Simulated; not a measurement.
**Pressure against volume in Al4Co3Ru**

The cell was found from a structure generator's guess, not taken from experiment.

Computed with DFT PBE, scalar-relativistic, plane waves, PAW. Settings of the last relaxation (8-atom cell): 420 eV, 8×8×12 k points, Gaussian smearing of 0.10 eV, no spin polarisation.

```
Al Co Ru
1.0
     5.77474    0.00000    0.00000
     0.00000    5.77474    0.00000
     0.00000    0.00000    2.91812
Al Co Ru
4 3 1
Direct
  0.74705 0.74705 0.00000
  0.74705 0.25295 0.00000
  0.25295 0.74705 0.00000
  0.25295 0.25295 0.00000
  0.00000 0.50000 0.50000
  0.50000 0.00000 0.50000
  0.50000 0.50000 0.50000
  0.00000 0.00000 0.50000
```

The cell was set to several volumes, with shape and atoms relaxed at each where symmetry leaves them free. Pressure is positive in compression, and energies count from the lowest row. No row has a gap on its mesh.

| row | V (Å³/atom) | P (GPa) | ΔE (meV/atom) |
| --- | --- | --- | --- |
| 1 | 10.704 | 30.77 | 125.2 |
| 2 | 11.069 | 21.13 | 66.4 |
| 3 | 11.434 | ? | ? |
| 4 | 11.799 | 5.94 | 6.6 |
| 5 | 12.164 | -0.01 | 0.0 |
| 6 | 12.529 | -5.10 | 6.0 |
| 7 | 12.894 | -9.43 | 22.6 |
| 8 | 13.380 | -14.22 | 58.8 |

Q: Find B = −V·ΔP/ΔV from rows 4 and 6 and from rows 1 and 2, and from the two its slope B′ and its value B0 at zero pressure.

A: Rows 4 and 6 give −(11.799 + 12.529)/2 × (-5.10 − (5.94))/(12.529 − 11.799) = 184.0 GPa at a mean pressure of 0.42 GPa. Rows 1 and 2 give −(10.704 + 11.069)/2 × (21.13 − (30.77))/(11.069 − 10.704) = 287.5 GPa at a mean pressure of 25.95 GPa. So B′ = (287.5 − 184.0)/(25.95 − (0.42)) = 4.05 and B0 = 184.0 − 4.05 × (0.42) = 182.3 GPa. A third-order Birch–Murnaghan fit to all the energies gives B0 = 183.0 GPa and B′ = 4.3.

Q: Estimate the pressure and energy of row 3.

A: From row 5, V0 = 12.164 × (1 + (-0.01)/182.3) = 12.163 Å³/atom. Murnaghan's form P = (B0/B′)·[(V0/V)^B′ − 1] gives (182.3/4.05) × [(12.163/11.434)^4.05 − 1] = 12.80 GPa; the computed pressure is 12.93 GPa, so the estimate is off by -0.13 GPa. The work of compression from row 4, with the mean of the two pressures, gives ΔE = 6.6 + (12.80 + 5.94)/2 × (11.799 − 11.434)/160.2 × 1000 = 27.9 meV/atom (1 eV/Å³ = 160.2 GPa); the computed value is 27.8 meV/atom.

Trial moments died out on the coarse mesh, so the last step has no spin; another magnetic start might hold. All volumes keep the k mesh of the relaxed cell. A later test with randomly moved atoms came back to the same energy, though modes that don't fit the test's cell weren't probed. Another cell of Al4Co3Ru relaxed alike, in Im-3m, lies 13 meV/atom lower, so this cell isn't the stable form at this level.

Wall time of the runs with 8 atoms in the input, where recorded: PBE single point, 24 s; PBE cell relaxation (2 runs), 16 to 36 s each; PBE fixed-volume relaxation (7 runs), 28 to 35 s each. They ran on one thread of AMD EPYC 9R45 (Zen 5). Launch command: `dft run input.yaml --threads 1 --pin off --max-ram 2560MiB --backend cpu --events-out ev --progress --plain --runs-dir out`. The times give a sense of scale, and aren't a controlled comparison. The hosts were shared with other jobs. The program was a development build.
